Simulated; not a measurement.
System: LiGdO2, 4 atoms in the cell.

```
Gd Li O
1.0
     1.72110   -0.88896    5.15980
     0.01488    1.92587    5.18205
    -1.60161   -0.83716    5.13155
Gd Li O
1 1 2
Direct
  0.12680 0.23167 0.32199
  0.61342 0.70655 0.87490
  0.34795 0.47696 0.56547
  0.87074 0.98816 0.09787
```

The calculation used a development build, PBE+U, plane waves, PAW datasets (generated hard set).

Cutoff 700 eV; k-mesh 3×3×3 Γ-centred; Fermi–Dirac smearing of 0.15 eV; starting moments Gd1 7 μB; no spin–orbit coupling; U(eff) = 6 eV on Gd f (Dudarev, default projectors).

Q: How large is the gap on this mesh, is it direct, and where do the band edges lie (fractions of the reciprocal vectors of this cell)?

A: 2.31 eV, indirect from (0.000, 0.000, 0.000) to (0.333, -0.333, -0.333); the smallest direct gap is 2.95 eV.

Q: List the levels near the gap for spin up at (0.000, 0.000, 0.000), (0.333, 0.000, 0.000), (0.333, 0.000, 0.333), (0.333, 0.333, 0.000), (0.333, 0.333, -0.333), (0.333, -0.333, -0.333), in eV from the top of the valence band (v1 is the highest filled band, c1 the lowest empty one).

A: 
```json
{"k": "(0.000, 0.000, 0.000)", "v4": "-1.74", "v3": "-0.38", "v2": "-0.20", "v1": "0.00", "c1": "3.38", "c2": "4.28", "c3": "4.92"}
{"k": "(0.333, 0.000, 0.000)", "v4": "-1.87", "v3": "-1.73", "v2": "-0.87", "v1": "-0.36", "c1": "2.77", "c2": "5.95", "c3": "6.95"}
{"k": "(0.333, 0.000, 0.333)", "v4": "-1.92", "v3": "-1.71", "v2": "-0.95", "v1": "-0.85", "c1": "2.80", "c2": "5.72", "c3": "6.85"}
{"k": "(0.333, 0.333, 0.000)", "v4": "-1.84", "v3": "-1.69", "v2": "-0.88", "v1": "-0.79", "c1": "2.60", "c2": "5.73", "c3": "6.89"}
{"k": "(0.333, 0.333, -0.333)", "v4": "-1.68", "v3": "-0.94", "v2": "-0.88", "v1": "-0.70", "c1": "2.38", "c2": "5.81", "c3": "6.85"}
{"k": "(0.333, -0.333, -0.333)", "v4": "-1.55", "v3": "-1.02", "v2": "-0.75", "v1": "-0.65", "c1": "2.31", "c2": "5.81", "c3": "6.95"}
```

Q: List the levels near the gap for spin down at (0.000, 0.000, 0.000), (0.333, 0.000, 0.000), (0.333, 0.000, 0.333), (0.333, 0.333, 0.000), (0.333, 0.333, -0.333), (0.333, -0.333, -0.333), in eV from the top of the valence band (v1 is the highest filled band, c1 the lowest empty one).

A: 
| k | v4 | v3 | v2 | v1 | c1 | c2 | c3 |
| --- | --- | --- | --- | --- | --- | --- | --- |
| (0.000, 0.000, 0.000) | -1.65 | -0.75 | -0.56 | -0.39 | 3.88 | 4.86 | 5.14 |
| (0.333, 0.000, 0.000) | -1.85 | -1.68 | -0.92 | -0.56 | 3.33 | 4.99 | 5.14 |
| (0.333, 0.000, 0.333) | -1.89 | -1.71 | -1.07 | -1.00 | 3.30 | 4.95 | 5.05 |
| (0.333, 0.333, 0.000) | -1.83 | -1.68 | -0.98 | -0.94 | 3.12 | 4.91 | 5.08 |
| (0.333, 0.333, -0.333) | -1.70 | -1.02 | -0.97 | -0.74 | 2.95 | 4.92 | 5.09 |
| (0.333, -0.333, -0.333) | -1.55 | -0.98 | -0.89 | -0.81 | 2.92 | 4.92 | 5.15 |

The k-mesh is coarse, so these values belong to this mesh and can lie far from the converged ones. A gap read on the mesh is an upper bound of this method's gap, since the mesh can miss a band edge. The cell is a model and need not be the structure known for this compound. Spin–orbit coupling is left out; with heavy elements it can shift the gap and split levels by tenths of an eV. With an open f shell the self-consistent state may not be the lowest one. Semilocal functionals give gaps that mostly lie well below measured ones.
